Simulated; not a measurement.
**Charge transition levels of N started on an O site in cubic perovskite SrZrO3**

Supercell of 40 atoms (a = 8.260 Å, b = 8.260 Å, c = 8.260 Å, α = 90.00°, β = 90.00°, γ = 90.00°), the single k point (¼, ¼, ¼) without its symmetry partners, the program with PAW and plane waves, without spin–orbit coupling. Each charge state was relaxed with PBEsol; other functionals are single points on PBEsol atoms; where several starts ran, each row takes the lowest. The valence top and gap of the host come from its small cell on a dense mesh, with the band extrema sought between the mesh points, lined up by the mean potential. Energies hold the monopole and alignment terms (assumed dielectric constant 30) and put the Fermi level at the host's valence top.

PBEsol (host gap 3.31 eV):

```tsv
charge	energy less that of q = 0 (eV)	moment (μB)	nearest atoms to the placed atom or the middle of the vacant sites (Å)
0	0.000	1.0	Zr 2.15, Zr 2.15, Sr 2.59, Sr 2.72, O 2.94, O 2.94
−1	0.470	0 (no spin)	Zr 2.06, Zr 2.06, Sr 2.54, Sr 2.68, O 3.00, O 3.01
```

(1) Where do the PBEsol transition levels lie? A level (q/q′) is [E(q′) − E(q)]/(q − q′).

HSE06 (host gap 4.90 eV):

| charge | energy less that of q = 0 (eV) | moment (μB) | nearest atoms to the placed atom or the middle of the vacant sites (Å) |
| --- | --- | --- | --- |
| 0 | 0.000 | 1.0 | Zr 2.15, Zr 2.15, Sr 2.59, Sr 2.72, O 2.94, O 2.94 |
| −1 | 1.572 | 0 (no spin) | Zr 2.06, Zr 2.06, Sr 2.54, Sr 2.68, O 3.00, O 3.01 |

(2) Where do the HSE06 transition levels lie? A level (q/q′) is [E(q′) − E(q)]/(q − q′).

(3) By HSE06 the formation energies against the elements at the valence top are 3.89 eV (q = 0), 5.46 eV (q = −1). Which of these states is stable with the Fermi level 3.68 eV above the valence top?

Semilocal functionals tend to spread a hole or an electron that a hybrid traps, and a hybrid on PBEsol atoms lacks the distortion that traps it.

The ideal cubic host may itself distort around the defect, which enters these energies.

Results:

(1) Among the charges computed, from the valence top: (0/−1) at 0.47 eV.

(2) Among the charges computed, from the valence top: (0/−1) at 1.57 eV.

(3) E(q) + q·E_F gives 3.89 eV (q = 0), 1.78 eV (q = −1), so q = −1 (charges beyond the list could lie lower).

Nitrogen on the oxygen site acts as an acceptor, with its (0/−1) level in the lower part of the gap in both functionals: 0.47 eV above the valence top with PBEsol and 1.57 eV with HSE06. Nitrogen brings one valence electron fewer than oxygen, and its lower electronegativity places its 2p states above the O 2p valence band. The moment of 1.0 μB in the neutral state fits one unpaired electron in this shell, which electron capture fills to give formally N³⁻. The greater anionic charge pulls in the cations, shortening the nearest Zr distances from 2.15 to 2.06 Å, while the listed oxygen neighbours move slightly away. The deeper HSE06 level probably reflects a lowered O 2p band edge together with a wider splitting between filled and empty N 2p states. Either position is too deep for efficient thermal release of holes at room temperature, so this substitution alone is an unpromising route to p-type conduction. Whether donors such as oxygen vacancies would supply the compensating electrons remains open.

Wall times, where recorded: PBEsol single point (6 runs), 0.3 to 4 s each on 2 to 8 threads, plus one NVIDIA GB200 or GB300 GPU for 3 of the runs; PBEsol relaxation (2 runs, 40 atoms), 5.9 to 14 s each on one NVIDIA GB200 GPU, with 8 threads; HSE06 single point (8 runs), 3.9 to 65 s each on 2 to 8 threads, plus one NVIDIA GB200 or GB300 GPU for 5 of the runs. They ran on 2 to 8 threads of Arm Neoverse V2 (where recorded), plus one NVIDIA GB200 or GB300 GPU for 10 of the runs. Launch command of the longest: `dft run in.yaml --threads 8 --pin off --max-ram 118750MiB --runs-dir r --events-out ev --progress --plain --backend cuda --devices 0, --max-vram 170GiB`. The times give a sense of scale, and aren't a controlled comparison. Some machines were shared with other jobs. The program was a development build.
